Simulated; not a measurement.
La5GdS3O6: what a change of hamiltonian.hubbard, total_charge, kpoints.mp_grid.shift does

All numbers are calculated (PBEsol, collinear spin, no spin-orbit coupling; PAW set soft_2, 420 eV, k-mesh 2×3×3), not measured. These are the settings of the reference run.

Cell:

```
cell
1.0
     0.0004   -0.0002   -6.8328
     5.9766    3.4510   -0.0002
    -0.0001   -6.9018   -0.0002
La Gd O S
5 1 6 3
Direct
  0.7213 0.3351 0.3348
  0.7213 0.9989 0.6667
  0.7213 0.6670 0.9986
  0.2784 0.3336 0.0001
  0.2783 0.0003 0.3334
  0.2873 0.6670 0.6667
  0.3695 0.3434 0.3432
  0.3695 0.9905 0.6667
  0.3695 0.6670 0.9903
  0.6247 0.6670 0.6667
  0.6280 0.3336 0.0001
  0.6280 0.0003 0.3334
  0.0040 0.3396 0.6667
  0.0040 0.9944 0.9941
  0.0040 0.6670 0.3393
```

The reference run of this cell is solved again as a single point with these keys changed:

| key | reference run | changed run |
| --- | --- | --- |
| hamiltonian.hubbard | not typed | {sites: [{species: La, l: f, u_eff: 1.0}], double_counting: fll} |
| total_charge | not typed | 1 |
| kpoints.mp_grid.shift | not typed | [0.5, 0.5, 0.5] |

Question: How does the changed run end?

Answer: 

| quantity | reference run | changed run |
| --- | --- | --- |
| largest force (eV/Å) | 0.01 | 0.40 |
| gap on the mesh (eV) | 2.66 | 0.00 |
| moment of the cell (μB) | 7.00 | 6.45 |

The number of electrons differs, so energies aren't compared; an added electron or hole fills part of a band, which makes the cell a metal by count while the gap between the bands stays. It took 19 iterations. A gap taken on a mesh is an upper bound, since the band edges can lie between its points.

Caveats: the reference run: Gd without a U keeps its half-filled shell, but its 4f levels lie too near the Fermi level; the reference run: open f or d shells may hold a state above the lowest; a single point, atoms not relaxed again; a change of U can also leave the f or d shell in another state; semilocal functionals make gaps too small and can close them.

Cost: of two timed runs behind this (inputs of 15 atoms), the shorter needed 14 s of wall time and the longer 58 s, on 8 threads of Intel Xeon Platinum 8259CL (Skylake/Cascade Lake). Among them: PBEsol cell relaxation, 58 s. Launch command: `dft run input.yaml --threads 8 --pin off --max-ram 14336MiB --backend cpu --events-out ev --progress --plain --runs-dir out`. The hosts were shared, and the program was a development build.
